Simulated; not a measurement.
## Calculated with an electronic-structure code: K₃As, relaxation

The input file (plane waves):

```yaml
crystal:
  lattice:
    - [2.849371, 4.935254, 0.0]
    - [-2.849371, 4.935254, 0.0]
    - [0.0, 0.0, 10.06367]
  atoms:
    - { symbol: As, position: [0.3333, 0.3334, 0.25] }
    - { symbol: As, position: [0.6666, 0.6667, 0.75] }
    - { symbol: K, position: [0.3333, 0.3334, 0.5833] }
    - { symbol: K, position: [0.6666, 0.6667, 0.0833] }
    - { symbol: K, position: [0.3333, 0.3334, 0.9167] }
    - { symbol: K, position: [0.6667, 0.6667, 0.4167] }
    - { symbol: K, position: [0.0, 0.0, 0.25] }
    - { symbol: K, position: [0.0, 0.0, 0.75] }
  symmetry: { tolerance: 0.0003 }
kpoints:
  mp_grid: { grid: [7, 7, 4], shift: [0, 0, 0] }
magnetization:
  spin_polarized: false
scf:
  occupations: { method: fermi_dirac }
  lower_state_search: "off"
hamiltonian:
  pseudopotentials: { kind: paw }
  xc: r2scan
basis:
  ecutwfc: 500
  fft_grid_basis: typed
relax:
  max_steps: 40
  cell: { p_target: 0.0 }
output:
  forces: true
  stress: true
  eigenvalues: true
  bader: true
  populations: true
  elf: true
  write_potential: true
  volumetric_format: npy
  dos:
    e_range: [-12, 8]
    de: 0.05
    projected: { site_lists: { As: [As], K: [K] } }
  write_density: true
checkpoint:
  read: saved_state
```

The command:

```bash
dft run input.yaml --threads 2 --pin off --max-ram 3584MiB --backend cpu --events-out ev --progress --plain --runs-dir out
```

Origin of the cell: a known structure type with other elements, at an estimated volume, so it need not be a known compound.

The smearing width isn't typed, so it takes its default of 0.1 eV.

The saved state is a converged single point of the same cell.

Steps («new basis» is an SCF on plane waves selected anew at the same cell):

```tsv
step	ΔF (meV/atom)	max force component (eV/Å)	P (GPa)	volume (Å³)	SCF iterations	step was
1	0.0	0.039	0.80	283.04	6	accepted
2	-3.1	0.043	0.39	289.91	7	accepted
3	-4.4	0.013	0.04	297.00	7	accepted
4	-4.4	0.005	-0.01	297.76	7	accepted
5	-4.6	0.005	-0.01	297.76	5	new basis
```

Before:

Space group P6_3/mmc (No. 194); the run's cell has a = 5.699 Å, b = 5.699 Å, c = 10.064 Å, α = 90.00°, β = 90.00°, γ = 60.00°. Shortest distances: As–K 3.29 Å, K–K 3.36 Å.

The relaxed structure.

Space group P6_3/mmc (No. 194); the run's cell has a = 5.791 Å, b = 5.791 Å, c = 10.251 Å, α = 90.00°, β = 90.00°, γ = 60.00°. Shortest distances: As–K 3.34 Å, K–K 3.46 Å.

```
CELL_PARAMETERS angstrom
2.89564 5.01540 0.00000
-2.89564 5.01540 0.00000
0.00000 0.00000 10.25137
ATOMIC_POSITIONS crystal
As 0.33333 0.33333 0.25000
As 0.66667 0.66667 0.75000
K 0.33333 0.33333 0.58115
K 0.66667 0.66667 0.08115
K 0.33333 0.33333 0.91885
K 0.66667 0.66667 0.41885
K 0.00000 0.00000 0.25000
K 0.00000 0.00000 0.75000
```

- Free energy lowered by: 4.6 meV/atom
- Volume change: 5.20 %
- Final pressure: -0.01 GPa
- Relaxation steps listed: 5
- Formation energy (elements under the same functional, gases as molecules, uncorrected): -0.463 eV/atom

Caveats: the relaxation held the start's symmetry, so the end may be a saddle point.

It ran for 140 s of wall time on 2 CPU thread(s) of a shared host, from a saved density.
